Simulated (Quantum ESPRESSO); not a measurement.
# TiMo under changes of volume

One of the cells (15.851 Å³/atom); the others are scaled copies at fixed shape and fractional positions:

```
Ti Mo
1.0
     3.16491    0.00000    0.00000
     0.00000    3.16491    0.00000
     0.00000    0.00000    3.16491
Ti Mo
1 1
Direct
  0.50000 0.50000 0.50000
  0.00000 0.00000 0.00000
```

The cell was built by a generator and needn't be a form met in nature.

| Property | Result |
| --- | --- |
| Program | Quantum ESPRESSO 7.5 |
| Functional | PBEsol |
| Potentials or basis | PseudoDojo 0.4.1 SR PBEsol standard |
| Cutoff | 1143 eV |
| Density cutoff | 4572 eV |
| k mesh | 8 × 8 × 8 |
| Occupations | fermi-dirac, width 0.05 eV |
| Spin | no spin polarisation |

```csv
volume (Å³/atom),energy over the lowest point (meV/atom),pressure (GPa)
14.900,?,?
15.217,0.00,0.8
15.534,2.38,-2.9
15.851,11.85,-6.3
16.168,27.72,-9.4
16.485,49.36,-12.2
16.802,76.21,-14.7
```

**Question.** What does the run at 14.900 Å³/atom give?

**Answer.** Energy over the lowest point 5.45 meV/atom; pressure 5.0 GPa.

Worked out: A Birch-Murnaghan fit of order 3 (a polynomial in V^(-2/3)) to the other rows has its minimum at 15.27 Å³/atom with B0 = V·E''(V) = 188 GPa and B' = 4.0. It gives 5.49 meV/atom at 14.900 Å³/atom, against the run's 5.45, and -dE/dV = 4.9 GPa, against 5.0.

Energies are extrapolated to zero smearing.

Cost: 7 timed runs behind this (PBEsol single point; inputs of 2 atoms) needed 28 to 35 s of wall time each (median 30 s), on one thread of Arm Neoverse V1. Launch command: `OMP_NUM_THREADS=1 pw.x -in pw.in > pw.out`. The hosts were shared with other jobs, which can slow a run.
